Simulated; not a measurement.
The cell of Ba3As2 is invented: species swapped into a database cell of In2S3 (R-3c, No. 167), with As on the In sites and Ba on the S sites. The dimensions are guesses.

```cif
data_structure
_symmetry_space_group_name_H-M 'P 1'
_symmetry_Int_Tables_number 1
_cell_length_a 7.6198
_cell_length_b 7.6198
_cell_length_c 7.6198
_cell_angle_alpha 56.111
_cell_angle_beta 56.111
_cell_angle_gamma 56.111
_cell_volume 284.66
loop_
_atom_site_label
_atom_site_type_symbol
_atom_site_fract_x
_atom_site_fract_y
_atom_site_fract_z
_atom_site_occupancy
Ba1 Ba 0.56000 0.94000 0.25000 1
Ba2 Ba 0.25000 0.56000 0.94000 1
Ba3 Ba 0.94000 0.25000 0.56000 1
Ba4 Ba 0.44000 0.06000 0.75000 1
Ba5 Ba 0.75000 0.44000 0.06000 1
Ba6 Ba 0.06000 0.75000 0.44000 1
As1 As 0.35500 0.35500 0.35500 1
As2 As 0.14500 0.14500 0.14500 1
As3 As 0.64500 0.64500 0.64500 1
As4 As 0.85500 0.85500 0.85500 1
```

Computed with DFT PBE, scalar-relativistic, plane waves, PAW. Cutoff 420 eV, Gaussian smearing, Γ-centred meshes. Cell and atoms relax first on a coarse mesh, the cell is then made exact in the group found at 0.06 to 0.08 Å, and last on a converged mesh; the steps can't lower the symmetry of their start. No spin polarisation.

A guess keeps its type if space group and coordination stay and the shape of the cell changes little (axis ratios within about 15 %, angles within 6°); the volume may change.

**Question.** Does it keep its structure type, or change into something else?

**Answer.** It keeps its type. The symmetry stays R-3c (No. 167). The end has the anti-corundum type. The volume per atom grows by 55.6 %, from 28.5 to 44.3 Å³. The shortest distance goes from 2.75 Å (Ba–As) to 3.26 Å (Ba–As). The ratio c/a of the conventional cell changes by a factor of 0.98. Counting neighbours within 15 % of an atom's shortest distance, the start has As 6, Ba 4 and the end As 6, Ba 4.

Energies over the elements count from the elements' standard structures at the same level, with no fitted energy shifts.

**Question.** At what energy does it end?

**Answer.** −1.078 eV/atom. It lies below the elements, which doesn't yet make it stable against other compounds or structures.

The last run used a 6×6×6 mesh for its 10-atom cell and Gaussian smearing of 0.02 eV. The reference form of As is held partly by dispersion forces, which this level lacks. A later test with randomly moved atoms came back to the same energy, though modes that don't fit the test's cell weren't probed.

Time and hardware: of two of the runs behind this (PBE cell relaxation; inputs of 10 atoms), the shorter took 79 s of wall time and the longer 5.4 min, on one thread of Intel Xeon Platinum 8259CL (Skylake/Cascade Lake). Launch command: `dft run input.yaml --threads 1 --pin off --max-ram 2560MiB --backend cpu --events-out ev --progress --plain --runs-dir out`. The hosts were shared, so the times are rough. The program was a development build.
